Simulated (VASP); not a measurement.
# MoS2 in VASP: single point with PBEsol+D3(BJ)

Aim: the single point of MoS2 with PBEsol+D3(BJ).

Program: VASP 6.6.1. These are calculated values, not measurements. Logs are shortened: lines on timing, memory, paths and dates and some standing lists are left out, and cuts for length are marked.

## 1. The slab as given

The cell holds a slab with vacuum, 3 atoms: a = 3.149 Å, b = 3.149 Å, c = 24.520 Å, α = 90.00°, β = 90.00°, γ = 120.00°.

The cell was built by a generator and needn't be a form met in nature.

## 2. Single point, PBEsol+D3(BJ)

The input, INCAR:

```
SYSTEM = MoS2
PREC = Accurate
ENCUT = 520
EDIFF = 1E-6
ISMEAR = 0
SIGMA = 0.04
LREAL = .FALSE.
LASPH = .TRUE.
NELM = 100
ALGO = Normal
ISIF = 2
LWAVE = .FALSE.
LCHARG = .FALSE.
LDIPOL = .TRUE.
IDIPOL = 3
DIPOL = 0.5 0.5 0.379
GGA = PS
IVDW = 12
NBANDS = 20
```

The input, KPOINTS:

```
Automatic mesh
0
G
  12 12 1
  0 0 0
```

The input, POSCAR:

```
MoS2
1.0
    3.1489957537      0.0000000000      0.0000000000
   -1.5744978769      2.7271103191      0.0000000000
    0.0000000000      0.0000000000     24.5200000000
S Mo
2 1
Direct
    0.6666666667      0.3333333333      0.3156778734
    0.6666666667      0.3333333333      0.4420952737
    0.3333333333      0.6666666667      0.3790199389
```

Potentials or basis: VASP PAW PBE potentials, release 64 (S, Mo_sv).

On the command line:

```bash
cat potpaw_PBE.64/S/POTCAR potpaw_PBE.64/Mo_sv/POTCAR > POTCAR
mpirun -np 1 vasp_std > vasp.out
```

OUTCAR:

```text
SYSTEM = MoS2
   PREC = Accurate
   ENCUT = 520
   EDIFF = 1E-6
   ISMEAR = 0
   LREAL = .FALSE.
   LASPH = .TRUE.
   NELM = 100
   ISIF = 2
   GGA = PS
   IVDW = 12
 IVDW          = 12

 ion  position               nearest neighbor table
   1  0.667  0.333  0.316-   3 2.39   3 2.39   3 2.39
   2  0.667  0.333  0.442-   3 2.39   3 2.39   3 2.39
   3  0.333  0.667  0.379-   2 2.39   2 2.39   2 2.39   1 2.39   1 2.39   1 2.39

  LATTYP: Found a hexagonal cell.
 ALAT       =     3.1489957537
 C/A-ratio  =     7.7866094202

  Lattice vectors:

 A1 = (   3.1489957537,   0.0000000000,   0.0000000000)
 A2 = (  -1.5744978769,   2.7271103191,   0.0000000000)
 A3 = (   0.0000000000,   0.0000000000,  24.5200000000)

Analysis of symmetry for initial positions (statically):
=====================================================================
 Subroutine PRICEL returns:
 Original cell was already a primitive cell.

 Routine SETGRP: Setting up the symmetry group for a
 hexagonal supercell.

 Subroutine GETGRP returns: Found  6 space group operations
 (whereof  6 operations were pure point group operations)
 out of a pool of 24 trial point group operations.

The static configuration has the point symmetry C_3v.

Analysis of symmetry for dynamics (positions and initial velocities):
=====================================================================
 Subroutine PRICEL returns:
 Original cell was already a primitive cell.

 Routine SETGRP: Setting up the symmetry group for a
 hexagonal supercell.

 Subroutine GETGRP returns: Found  6 space group operations
 (whereof  6 operations were pure point group operations)
 out of a pool of 24 trial point group operations.

The dynamic configuration has the point symmetry C_3v.

 Subroutine INISYM returns: Found  6 space group operations
 (whereof  6 operations are pure point group operations),
 and found     1 'primitive' translations

----------------------------------------------------------------------------------------

                                     Primitive cell

  volume of cell :     210.5694

  direct lattice vectors                    reciprocal lattice vectors
     3.148995754  0.000000000  0.000000000     0.317561559  0.183344251  0.000000000
    -1.574497877  2.727110319  0.000000000     0.000000000  0.366688503  0.000000000
     0.000000000  0.000000000 24.520000000     0.000000000  0.000000000  0.040783034

  length of vectors
     3.148995754  3.148995754 24.520000000     0.366688503  0.366688503  0.040783034

  position of ions in fractional coordinates (direct lattice)
     0.666666667  0.333333333  0.315677873
     0.666666667  0.333333333  0.442095274
     0.333333333  0.666666667  0.379019939

  ion indices of the primitive-cell ions
   primitive index   ion index
                 1           1
                 2           2
                 3           3

----------------------------------------------------------------------------------------

 KPOINTS: Automatic mesh

Automatic generation of k-mesh.
 Grid dimensions read from file:
 generate k-points for:   12   12    1

 Generating k-lattice:

  Cartesian coordinates                     Fractional coordinates (reciprocal lattice)
     0.026463463  0.015278688  0.000000000     0.083333333  0.000000000  0.000000000
     0.000000000  0.030557375  0.000000000     0.000000000  0.083333333  0.000000000
     0.000000000  0.000000000  0.040783034     0.000000000  0.000000000  1.000000000

  Length of vectors
     0.030557375  0.030557375  0.040783034

  Shift w.r.t. Gamma in fractional coordinates (k-lattice)
     0.000000000  0.000000000  0.000000000

 Subroutine IBZKPT returns following result:
 ===========================================

 Found     19 irreducible k-points:

 Following reciprocal coordinates:
            Coordinates               Weight
  0.000000  0.000000  0.000000      1.000000
  0.083333  0.000000  0.000000      6.000000
  0.166667  0.000000  0.000000      6.000000
  0.250000  0.000000  0.000000      6.000000
  0.333333  0.000000  0.000000      6.000000
  0.416667 -0.000000  0.000000      6.000000
[... 11 lines left out ...]
  0.333333  0.250000  0.000000     12.000000
  0.333333  0.333333  0.000000      2.000000
   k-points           NKPTS =     19   k-points in BZ     NKDIM =     19   number of bands    NBANDS=     20
   number of dos      NEDOS =    301   number of ions     NIONS =      3
   total plane-waves  NPLWV = 110592
   dimension x,y,z NGX =    24 NGY =   24 NGZ =  192
   dimension x,y,z NGXF=    48 NGYF=   48 NGZF=  384
   ions per type =               2   1
   NGX,Y,Z   is equivalent  to a cutoff of  12.67, 12.67, 13.02 a.u.
   NGXF,Y,Z  is equivalent  to a cutoff of  25.34, 25.34, 26.04 a.u.
 SYSTEM =  MoS2
   PREC   = accura    normal or accurate (medium, high low for compatibility)
   ISTART =      0    job   : 0-new  1-cont  2-samecut
   ICHARG =      2    charge: 1-file 2-atom 10-const
   ISPIN  =      1    spin polarized calculation?
   LNONCOLLINEAR =      F non collinear calculations
   LSORBIT =      F    spin-orbit coupling
   LASPH  =      T    aspherical Exc in radial PAW
   ENCUT  =  520.0 eV  38.22 Ry    6.18 a.u.   5.86  5.86 45.59*2*pi/ulx,y,z
   NELM   =    100;   NELMIN=  2; NELMDL= -5     # of ELM steps
   EDIFF  = 0.1E-05   stopping-criterion for ELM
   LREAL  =      F    real-space projection
   EDIFFG = 0.1E-04   stopping-criterion for IOM
   NSW    =      0    number of steps for IOM
   IBRION =     -1    ionic relax: 0-MD 1-quasi-New 2-CG
   NFREE  =      0    steps in history (QN), initial steepest desc. (CG)
   ISIF   =      2    stress and relaxation
   ISYM   =      2    0-nonsym 1-usesym 2-fastsym
   POTIM  = 0.5000    time-step for ionic-motion
   TEBEG  =    0.0;   TEEND  =   0.0 temperature during run
   PSTRESS=    0.0 pullay stress
   NELECT =      26.0000    total number of electrons
   NUPDOWN=      -1.0000    fix difference up-down
   EMIN   =  10.00;   EMAX   =-10.00  energy-range for DOS
   EFERMI =   0.00;   METHOD = LEGACY
   ISMEAR =     0;   SIGMA  =   0.04  broadening in eV -4-tet -1-fermi 0-gaus
   EFERMI_NEDOS =   21; number of points for ismear=-14 and -15
   IALGO  =     38    algorithm
   IMIX   =      4    mixing-type and parameters
     AMIX     =   0.40;   BMIX     =  1.00
     AMIX_MAG =   1.60;   BMIX_MAG =  1.00
  volume/ion in A,a.u.               =      70.19       473.66
  Fermi-wavevector in a.u.,A,eV,Ry     =   0.815206  1.540517  9.041906  0.664561
  Thomas-Fermi vector in A             =   1.925252
   LORBIT       =      0    0 simple, 1 ext, 2 COOP (PROOUT), +10 PAW based schemes
   GGA     = PS    functional components
   LHFCALC =     F    Hartree Fock is set to
   AEXX    =    0.0000 exact exchange contribution
   IVDW    =    12    specifies the selected vdW correction
   LEPSILON=     F    determine dielectric tensor
   LRPA    =     F    only Hartree local field effects (RPA)
 non-spin polarized calculation
 Gauss-broadening in eV      SIGMA  =   0.04
  energy-cutoff  :      520.00
  volume of cell :      210.57
 maximum number of plane-waves:      5696
 NGX is ok and might be reduce to    24
   NGX = 11   NGY = 11   NGZ = 91

 dipolmoment           0.000000      0.000000     -0.000082 electrons x Angstroem

 number of electron      26.0000000 magnetization

 dipolmoment           0.000000      0.000000      0.000263 electrons x Angstroem

 Free energy of the ion-electron system (eV)
  ---------------------------------------------------
  ext. energy  EPLUGINS =         0.00000000
  ---------------------------------------------------
  free energy    TOTEN  =       -23.42371716 eV

  energy without entropy =      -23.42371716  energy(sigma->0) =      -23.42371716

 E-fermi :  -2.4026     XC(G=0):  -3.1618

 val. band max:       -2.7367420425   @ k =   0.3333   0.3333   0.0000
 cond. band min:      -0.9676763787   @ k =   0.3333   0.3333   0.0000
 fundamental gap:      1.7690656638
 Fermi energy:        -2.4025907978

 k-point     1 :       0.0000    0.0000    0.0000
  band No.  band energies     occupation
      1     -63.4289      2.00000
      2     -37.6371      2.00000
      3     -37.3851      2.00000
      4     -37.3851      2.00000
      5     -16.9415      2.00000
      6     -15.5560      2.00000
[... 12 lines left out ...]
     19       2.9497      0.00000
     20       3.3801      0.00000

 k-point     2 :       0.0833    0.0000    0.0000
  band No.  band energies     occupation
      1     -63.4260      2.00000
      2     -37.6313      2.00000
      3     -37.4143      2.00000
      4     -37.3917      2.00000
      5     -16.8326      2.00000
      6     -15.5125      2.00000
[... 12 lines left out ...]
     19       3.0883      0.00000
     20       3.5581      0.00000

 k-point     3 :       0.1667    0.0000    0.0000
  band No.  band energies     occupation
      1     -63.4179      2.00000
      2     -37.6155      2.00000
      3     -37.4935      2.00000
      4     -37.4097      2.00000
      5     -16.5227      2.00000
      6     -15.3891      2.00000
[... 12 lines left out ...]
     19       3.4936      0.00000
     20       3.9850      0.00000

 k-point     4 :       0.2500    0.0000    0.0000
  band No.  band energies     occupation
      1     -63.4069      2.00000
      2     -37.6002      2.00000
      3     -37.5939      2.00000
      4     -37.4342      2.00000
      5     -16.0633      2.00000
      6     -15.2076      2.00000
[... 314 lines left out ...]
 k-point    18 :       0.3333    0.2500    0.0000
  band No.  band energies     occupation
      1     -63.3808      2.00000
      2     -37.7360      2.00000
      3     -37.6057      2.00000
      4     -37.5424      2.00000
      5     -14.7329      2.00000
      6     -14.6533      2.00000
[... 12 lines left out ...]
     19       5.5698      0.00000
     20       6.6551      0.00000

 k-point    19 :       0.3333    0.3333    0.0000
  band No.  band energies     occupation
      1     -63.3793      2.00000
      2     -37.7047      2.00000
      3     -37.6548      2.00000
      4     -37.5395      2.00000
      5     -14.6485      2.00000
      6     -14.6087      2.00000
[... 12 lines left out ...]
     19       4.9357      0.00000
     20       6.9489      0.00000

------------------------ aborting loop because EDIFF is reached ----------------------------------------

 vacuum level on the upper side and lower side of the slab       (xc-potential included)        -0.005        -0.010

 Edisp (eV)   -0.73575

 E8    (eV) :    -0.4824

  FORCE on cell =-STRESS in cart. coord.  units (eV):
  Direction    XX          YY          ZZ          XY          YZ          ZX
  --------------------------------------------------------------------------------------
  -------------------------------------------------------------------------------------
  Total      -0.89256    -0.89256     0.15783     0.00000     0.00000    -0.00000
  in kB      -6.79129    -6.79129     1.20090     0.00000     0.00000    -0.00000
  external pressure =       -4.13 kB  Pullay stress =        0.00 kB

 VOLUME and BASIS-vectors are now :
 -----------------------------------------------------------------------------
  energy-cutoff  :      520.00
  volume of cell :      210.57
      direct lattice vectors                 reciprocal lattice vectors
     3.148995754  0.000000000  0.000000000     0.317561559  0.183344251  0.000000000
    -1.574497877  2.727110319  0.000000000     0.000000000  0.366688503  0.000000000
     0.000000000  0.000000000 24.520000000     0.000000000  0.000000000  0.040783034

 POSITION                                       TOTAL-FORCE (eV/Angst)
 -----------------------------------------------------------------------------------
      1.57450      0.90904      7.74042        -0.000000      0.000000     -0.007304
      1.57450      0.90904     10.84018         0.000000     -0.000000      0.111312
     -0.00000      1.81807      9.29357         0.000000      0.000000     -0.104008
 -----------------------------------------------------------------------------------
    total drift:                                0.000000     -0.000000     -0.000012

  FREE ENERGIE OF THE ION-ELECTRON SYSTEM (eV)
  ---------------------------------------------------
  free  energy   TOTEN  =       -24.1594717975 eV

  energy  without entropy=      -24.1594717975  energy(sigma->0) =      -24.15947180

 vacuum level on the upper side and lower side of the slab         3.223         3.218
```

It took 88 s on 1 thread of Intel Xeon Platinum 8488C (Sapphire Rapids), shared host; peak memory 0.35 GiB.

What came out:

```
Free energy                : -24.1595 eV
Largest force              : 0.111 eV/Å
Band gap on the k mesh     : 1.77 eV, direct
Dispersion energy per atom : -0.245 eV
```

Forces in eV/Å, atoms in the order of the input:
```
S    0.000  0.000 -0.007
S    0.000  0.000  0.111
Mo   0.000  0.000 -0.104
```

Levels at points of the mesh, in eV from the valence-band top:
| k point | band 11 | band 12 | band 13 | band 14 | band 15 | band 16 |
| --- | --- | --- | --- | --- | --- | --- |
| (0.00, 0.00, 0.00) | -1.49 | -1.49 | -0.01 | 2.89 | 2.89 | 3.19 |
| (0.50, 0.00, 0.00) | -1.88 | -0.91 | -0.64 | 2.38 | 2.91 | 3.99 |

Caveat: the PAW data sets were made with another functional, which shifts forces and pressure a little.
